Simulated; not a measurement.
# ZnCd3S4: one candidate of a structure search

Aim: relax a trial structure of ZnCd3S4 and see where it ends, then test the end with a random kick.

Method: DFT PBE, scalar-relativistic, plane waves, PAW.

### Step 1. Starting point

The structure is trigonal, space group P3m1 (No. 156). Conventional cell: a = 4.099 Å, b = 4.099 Å, c = 13.489 Å, α = 90.00°, β = 90.00°, γ = 120.00°. Zn (site symmetry 3m) is surrounded by 4 S at 2.35 to 2.46 Å. Cd (site symmetry 3m) is surrounded by 4 S at 2.54 to 2.56 Å. Around Cd (site symmetry 3m) lie 4 S at 2.54 to 2.55 Å. S (site symmetry 3m) is surrounded by 3 Zn at 2.46 Å and 1 Cd at 2.56 Å. S (site symmetry 3m) is surrounded by 4 Cd at 2.54 to 2.55 Å. Around S (site symmetry 3m) lie 1 Zn at 2.35 Å and 3 Cd at 2.54 Å.

As a file:

```xyz
8
Lattice="4.0987 0.0000 0.0000 -2.0494 3.5496 0.0000 0.0000 0.0000 13.4891" Properties=species:S:1:pos:R:3 pbc="T T T"
Zn    0.0000    2.3664    3.3734
Cd    0.0000    0.0000    0.1280
Cd    0.0000    0.0000    6.6456
Cd    2.0494    1.1832   10.1311
S     0.0000    0.0000    2.6923
S     0.0000    0.0000    9.2000
S     0.0000    2.3664    5.7276
S     2.0494    1.1832   12.6859
```

The start is the relaxed end of an invented cell (made as: elements ordered on the sites of the ZnS type, Zn/Cd on Zn (P3m1, No. 156)), taken up again for a closer look.

### Step 2. Probe: one point on a coarse mesh

input.yaml reads:

```yaml
crystal:
  lattice:
    - [4.0987354, 0.0, 0.0]
    - [-2.0493677, 3.549609, 0.0]
    - [0.0, 0.0, 13.4890504]
  atoms:
    - { symbol: Zn, position: [0.3333333, 0.6666667, 0.250085] }
    - { symbol: Cd, position: [0.0, 0.0, 0.009489] }
    - { symbol: Cd, position: [0.0, 0.0, 0.492666] }
    - { symbol: Cd, position: [0.6666667, 0.3333333, 0.751062] }
    - { symbol: S, position: [0.0, 0.0, 0.199592] }
    - { symbol: S, position: [0.0, 0.0, 0.682037] }
    - { symbol: S, position: [0.3333333, 0.6666667, 0.424613] }
    - { symbol: S, position: [0.6666667, 0.3333333, 0.940457] }
basis:
  ecutwfc: 420
kpoints:
  mp_grid: { grid: [6, 6, 2] }
hamiltonian:
  xc: pbe
scf:
  occupations: { method: gaussian, width: 0.1 }
  lower_state_search: "off"
output:
  forces: true
  stress: true
  eigenvalues: true
```

Launch:

```bash
$ dft run input.yaml --threads 4 --pin off --max-ram 8192MiB --backend cpu --events-out ev --progress --plain --runs-dir out
```

The session goes on with these runs: full relaxation; kick test: the unmoved cell on a coarse mesh; random kick, then relaxation.

What does the calculation give? Wanted: conventional cell; volume; energy over the elements; gap on the mesh.

As calculated:

```
                              quantity                                                                        value
symmetry at the end (tolerance 0.02 Å)                                                   space group P3m1 (No. 156)
                     conventional cell  a = 4.099 Å, b = 4.099 Å, c = 13.489 Å, α = 90.00°, β = 90.00°, γ = 120.00°
                                volume                                                                24.53 Å³/atom
              energy over the elements                                                                -0.68 eV/atom
                       gap on the mesh                                                                      1.15 eV
```

What this shows: The space group P3m1 (No. 156) is kept, at nearly the size of the first guess. It lies below the elements, which doesn't yet make it stable: competing phases were not computed in this session. The kicked cell came back to the same energy, so the end is stable against the distortions that fit this cell and this draw; modes that don't fit the cell aren't tested.

Wall times with 8 atoms in the input, where recorded: PBE single point (2 runs), 2.3 to 3 s each; PBE cell relaxation (2 runs), 22 to 27 s each. They ran on 4 threads of Arm Neoverse V2. Each time covers all that its run computed. The hosts were shared, and the program was a development build.
